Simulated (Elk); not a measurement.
**Eigenvalues along a path: Sc (fcc type)**

```
cell (Å)
  0.0000 2.3124 2.3124
  2.3124 0.0000 2.3124
  2.3124 2.3124 0.0000
atom  nuclear charge  fractional position
  1  21.00  0.0000 0.0000 0.0000
```

The cell is a prototype at a set volume, not relaxed; it needn't be the stable phase.

All numbers are PBE results (scalar-relativistic) from Elk 11.2.3 (with local patches), with a Γ-centred 14×14×14 k mesh, Fermi–Dirac smearing of 0.082 eV, R·Kmax = 7.5, lmax = 8, sphere radii Sc 2.60 bohr, no spin polarisation. Methods: all-electron APW+lo with Dirac cores.

This run: fcc structure.

Elk's basis wasn't converged run by run.

Path points, in fractions of the reciprocal vectors: Γ (0.000, 0.000, 0.000), X (0.500, 0.000, 0.500), U (0.625, 0.250, 0.625), K (0.375, 0.375, 0.750), L (0.500, 0.500, 0.500), W (0.500, 0.250, 0.750). The distance column jumps between branches of the path. Levels in eV from the Fermi level; bands 5 to 10, counted from the lowest band of the run. The gap is zero.

```
# k(1/Å) point b5 b6 b7 b8 b9 b10
0.000 Γ -5.18 1.58 1.58 1.58 2.95 2.95
0.194 - -5.01 1.43 1.65 1.65 2.81 2.99
0.388 - -4.52 1.06 1.88 1.88 2.44 3.10
0.582 - -3.75 0.58 1.93 2.25 2.25 3.29
0.776 - -2.85 0.10 1.46 2.74 2.74 3.48
0.970 - -2.04 -0.28 1.32 3.31 3.31 3.67
1.165 - -1.61 -0.53 1.63 3.80 3.85 3.85
1.359 X -1.51 -0.62 1.89 3.84 4.08 4.08
1.519 - -1.42 -0.57 1.68 3.70 4.04 4.39
1.679 - -1.17 -0.47 1.26 3.35 3.92 5.12
1.839 U -0.81 -0.41 0.85 2.95 3.73 6.06
2.671 K -0.81 -0.41 0.85 2.95 3.73 6.06
2.851 - -0.66 -0.23 0.52 2.56 3.44 5.38
3.031 - -1.26 0.34 0.35 2.31 3.09 4.82
3.211 - -2.14 0.36 0.91 2.21 2.72 4.30
3.391 - -3.08 0.53 1.39 2.27 2.36 3.73
3.571 - -3.94 0.83 1.70 2.04 2.45 3.26
3.752 - -4.61 1.18 1.74 1.79 2.68 3.00
3.932 - -5.04 1.46 1.63 1.64 2.88 2.95
4.112 Γ -5.18 1.58 1.58 1.58 2.95 2.95
4.308 - -5.01 1.45 1.64 1.64 2.91 2.91
4.504 - -4.51 1.12 1.77 1.77 2.86 2.86
4.700 - -3.74 0.73 1.78 1.78 3.00 3.00
4.896 - -2.85 0.41 1.65 1.65 3.35 3.35
5.092 - -2.07 0.24 1.52 1.52 3.69 3.69
5.288 L -1.76 0.21 1.47 1.47 3.84 3.84
5.449 - -1.65 0.13 1.38 1.55 3.82 3.98
5.609 - -1.35 -0.08 1.15 1.78 3.77 4.39
5.769 - -0.90 -0.31 0.82 2.12 3.70 4.98
5.929 - -0.49 -0.40 0.51 2.43 3.72 5.69
6.089 - -0.61 0.03 0.29 2.51 3.93 6.40
6.249 W -0.65 0.20 0.20 2.48 4.07 6.80
6.419 - -0.82 -0.15 0.65 2.72 4.07 5.92
6.589 - -1.15 -0.41 1.16 3.23 4.07 5.08
6.759 - -1.41 -0.57 1.65 3.67 4.08 4.39
6.928 X -1.51 -0.62 1.89 3.84 4.08 4.08
```

The Elk run behind this took 9.8 s on one thread of Arm Neoverse V1. Launch command: `OMP_NUM_THREADS=1 elk`. The host was shared, so the time is rough.
